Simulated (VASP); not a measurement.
Input of a VASP 6.6.1 run:

The input POSCAR:

```
CsBr
1.0
    0.0000000000      3.7684990002      3.7684990002
    3.7684990002      0.0000000000      3.7684990002
    3.7684990002      3.7684990002      0.0000000000
Cs Br
1 1
Direct
    0.0000000000      0.0000000000      0.0000000000
    0.5000000000      0.5000000000      0.5000000000
```

INCAR.step1

```
PREC     = Accurate       # precision mode
ENCUT    = 520            # plane-wave cutoff, eV
EDIFF    = 1E-5           # SCF threshold, eV
ISMEAR   = 0              # smearing method
SIGMA    = 0.01           # smearing width, eV
LREAL    = F              # projectors in reciprocal space
LASPH    = T              # aspherical terms in the spheres
NELM     = 100            # most SCF steps
ALGO     = Normal         # electronic algorithm
ISIF     = 2              # what is computed and relaxed
LWAVE    = T              # write WAVECAR
LCHARG   = F              # write CHGCAR
GGA      = PE             # functional
NBANDS   = 15             # bands
```

Contents of INCAR.step2:

```
PREC     = Accurate       # precision mode
ENCUT    = 520            # plane-wave cutoff, eV
EDIFF    = 1E-7           # SCF threshold, eV
ISMEAR   = 0              # smearing method
SIGMA    = 0.01           # smearing width, eV
LREAL    = F              # projectors in reciprocal space
LASPH    = T              # aspherical terms in the spheres
NELM     = 100            # most SCF steps
ALGO     = Normal         # electronic algorithm
ISIF     = 2              # what is computed and relaxed
LWAVE    = F              # write WAVECAR
LCHARG   = F              # write CHGCAR
GGA      = PE             # functional
LHFCALC  = T              # exact exchange
HFSCREEN = 0.2079         # screening, 1/A
PRECFOCK = Normal       
ISTART   = 1            
NBANDS   = 15             # bands
```

The input KPOINTS:

```
Automatic mesh
0
Gamma
  4 4 4
```

Potentials or basis: VASP PAW PBE potentials, release 64 (Cs_sv, Br).

Launch:

```bash
$ cat potpaw_PBE.64/Cs_sv/POTCAR potpaw_PBE.64/Br/POTCAR > POTCAR
$ cp INCAR.step1 INCAR
$ mpirun -np 1 vasp_std > vasp.out
$ cp INCAR.step2 INCAR
$ mpirun -np 1 vasp_std > vasp.out
```

What does it give for the band gap on the k mesh?

5.23 eV, direct.

What does it give for the pressure?

-0.7 GPa.

Caveat: the PAW data sets were made with another functional, which shifts forces and pressure a little; spin-orbit coupling is left out, which moves the levels of the heavy elements.

Cost: the HSE06 single point behind this (2 atoms in its input) took 19 min (wall time) on one MPI rank of Intel Xeon Platinum 8488C (Sapphire Rapids). The host was shared with other jobs.
